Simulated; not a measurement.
Method: PBEsol, scalar-relativistic; collinear spin; PAW, 420 eV, Γ-centred 12×12×12 mesh, 0.05 eV Gaussian smearing; PAW files: the program's generated set soft_2.

A crystal of composition XN, relaxed at this level of theory, gives this pattern between 10° and 80°.

Cu Kα1 powder pattern (kinematic, no thermal factors).
| 2θ (°) | relative intensity |
| --- | --- |
| 35.85 | 100 |
| 41.64 | 26 |
| 60.35 | 38 |
| 72.23 | 30 |
| 75.99 | 5 |

Task: Which lattice and cell does the pattern come from?

Result: Cubic, space group F-43m (No. 216), a = 4.335 Å, b = 4.335 Å, c = 4.335 Å, α = 90.00°, β = 90.00°, γ = 90.00°. The line positions fix the lattice at most, not the space group, and lines under 1 % of the strongest aren't listed; this is the group of the computed cell.

A compound XN has these computed properties.

```yaml
Band_gap: zero (metallic)
Density_of_states_at_the_Fermi_level: 0.67 states/(eV·atom)
Magnetic_state: ferromagnetic (the only order tried)
Site_spin_moments: X 1.48; N -0.08 μB
Spin_moment_of_the_cell: 1.79 μB
Formation_energy_from_the_elements_0_K_uncorrected: -0.56 eV/atom
```

Sites: X on 4a, N on 4d.

Task: Which element is X?
A. Cr
B. Fe
C. Mn
D. Ti

Result: A. X is Cr, so the compound is CrN.

This is a trial structure; measured cells of the compound in the Crystallography Open Database are in space group Fm-3m (rock salt).

The run wasn't fully tested for a lower electronic state. Site moments are of spin, integrated over atomic spheres. No antiparallel order was tried.

Timing: 5 of the runs behind this (inputs of 2 atoms) took 4.7 to 9.9 s of wall time each (median 5 s), on 4 threads (processor not recorded). Launch command: `dft run input.yaml --threads 4 --pin off --max-ram 4096MiB --backend cpu --events-out ev --progress --plain --runs-dir out`. The program was a development build.
